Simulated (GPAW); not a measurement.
The system is ZrAs.

```
Zr As
1.0
     2.94855    0.00000    0.00000
    -1.47428    2.55352    0.00000
     0.00000    0.00000    5.81008
Zr As
1 1
Direct
  0.00000 0.00000 0.38863
  0.00000 0.00000 0.98608
```

The cell was built by a generator and needn't be a form met in nature.

Base run:

```yaml
Program: GPAW 26.7.0
Functional: r2SCAN
Potentials_or_basis: GPAW PAW data sets (gpaw-data 1.2.1)
Cutoff: 600 eV
Basis: pw
k_mesh: 10 × 10 × 5
Occupations: fermi-dirac, width 0.05 eV
Spin: no spin polarisation
Hubbard_terms: Zr d U = 6 eV
```

Its results: band gap on the k mesh none (metal or under the smearing width); pressure 25.6 GPa; largest force 5.280 eV/Å.

Task: The run is repeated on the same cell with these changes: hubbard terms from Zr d U = 6 eV to Zr d U = 3 eV. What comes out?

Result: Band gap on the k mesh none (metal or under the smearing width); pressure 20.5 GPa; largest force 5.101 eV/Å.

Caveats: the PAW data sets were made with another functional, which shifts forces and pressure a little; U without spin polarisation on a metal has little footing; the U is typed as a test and isn't derived for this compound.

Of two timed runs behind this (r2SCAN+U single point; inputs of 2 atoms), the shorter took 72 s of wall time and the longer 87 s, on one thread of Arm Neoverse V2. The hosts were shared with other jobs.
